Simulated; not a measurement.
WOTe, WSTe, WSeTe: one prototype (Janus 2H monolayer), with O, S, Se on the same site. Each was relaxed with r2SCAN, and the gaps are read on those cells (d direct, i indirect). Computed values alone, no measurements; non-magnetic cells, some hypothetical.

| compound | a (Å) | gap, PBE (eV) | gap, r2SCAN (eV) | gap, HSE06 (eV) |
| --- | --- | --- | --- | --- |
| WOTe | 3.173 | 0.73 i (Γ → Γ–M (0.83)) | 0.86 i (Γ → Γ–M (0.83)) | 1.28 i (Γ → Γ–M (0.83)) |
| WSTe | 3.362 | 1.17 i (Γ → K) | 1.26 i (Γ → K) | 1.64 i (Γ → K) |

(1) Fill in the row for WSeTe.

## Answers

(1)
```csv
compound,a (Å),"gap, PBE (eV)","gap, r2SCAN (eV)","gap, HSE06 (eV)"
WSeTe,3.434,1.32 d (K),1.42 d (K),1.75 d (K)
```
W is surrounded by 3 Se at 2.55 Å and 3 Te at 2.71 Å; Se is surrounded by 3 W at 2.55 Å; Te is surrounded by 3 W at 2.71 Å.

Spin-orbit coupling is left out, which matters wherever the heavy atoms make up the band edges.

Where an edge lies off the special points, it is a point of the mesh or the k point where a search put PBE's edge or least direct gap, reused for the other functionals, whose own edges may lie a little apart.

The meshes of the hybrids are coarse, so their gaps aren't converged to the digits shown.

For some runs the program warns that the potential is rough where the density is thin, which bears on empty states near the vacuum.

Run times: 10 of the runs behind this (inputs of 3 atoms) took 6.3 to 93 s of wall time each (median 22 s), on 2 to 4 threads of AMD EPYC 7R13 (Zen 3) or Arm Neoverse V2, plus one NVIDIA H100 GPU for 3 of the runs. The hosts were shared, so the times are rough. The program was a development build.
